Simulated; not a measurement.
The calculation used DFT PBE, scalar-relativistic, plane waves, PAW. Settings: cutoff 420 eV, Γ-centred meshes spaced at most about 0.3 Å⁻¹, and about 0.25 Å⁻¹ or finer for metals (2π included), Gaussian smearing. No spin polarisation.

Each guess is relaxed in cell and atoms at zero pressure, on a coarse mesh first where it starts far from rest and then on a converged one. The steps can't lower the symmetry of the start, but it can rise. Energies are static (0 K, no zero-point motion).

Two unrelaxed guesses for SnTeO₄:

A.

```
CELL_PARAMETERS angstrom
0.00000 3.71279 3.71279
3.71279 0.00000 3.71279
3.71279 3.71279 0.00000
ATOMIC_POSITIONS crystal
Sn 0.25000 0.25000 0.25000
Te 0.00000 0.00000 0.00000
O 0.12534 0.62489 0.62489
O 0.62489 0.62489 0.12534
O 0.62489 0.62489 0.62489
O 0.62489 0.12534 0.62489
```

B.

```
CELL_PARAMETERS angstrom
3.02467 0.00000 0.00000
0.00000 3.02467 0.00000
0.00000 0.00000 11.60313
ATOMIC_POSITIONS crystal
Sn 0.50000 0.50000 0.50000
Te 0.00000 0.00000 0.00000
O 0.50000 0.50000 0.18097
O 0.00000 0.00000 0.65245
O 0.00000 0.00000 0.34755
O 0.50000 0.50000 0.81903
```

Problem. Which guess leads to the lower structure, and by how much?

Solution. B ends lower, by 1.21 eV/atom. A: F-43m at 17.1 Å³/atom → F-43m at 12.7 Å³/atom; B: P4/mmm at 17.7 Å³/atom → P4/mmm at 11.3 Å³/atom. Counting O atoms around Sn and Te (those within 1.25 times the shortest such distance or 1.15 times the sum of covalent radii; a plus sign parts nearer from farther groups; the shortest distance is added where it is long for a bond), the end of A has Sn 12 from 2.8 Å, Te 12 from 2.8 Å and the end of B has Sn 2+8, Te 2+8. End of A. Conventional cell: a = 6.737 Å. Around Sn lie 12 O at 2.79 Å and 4 Te at 2.92 Å; Te is surrounded by 12 O at 2.80 Å and 4 Sn at 2.92 Å; O has 6 O at 2.31–2.45 Å, 3 Sn at 2.79 Å and 3 Te at 2.80 Å. End of B. Conventional cell: a = 3.190 Å, c = 6.664 Å. Sn is surrounded by 2 O at 2.20 Å and 8 O at 2.51 Å; Te is surrounded by 2 O at 2.23 Å and 8 O at 2.53 Å; O on its first site has 1 Sn at 2.20 Å, 1 O at 2.27 Å, 4 O at 2.51 Å and 4 Te at 2.53 Å; 1 more site not described.

Ends held by symmetry can be saddle points. Neither end is the lowest form computed: that has space group P2_1 (No. 4) and lies 0.97 eV/atom below the better end. These runs have no spin–orbit coupling, which can matter for Te. Some structure types and database cells were kept out of the candidates from the start, so a known form may be missing.
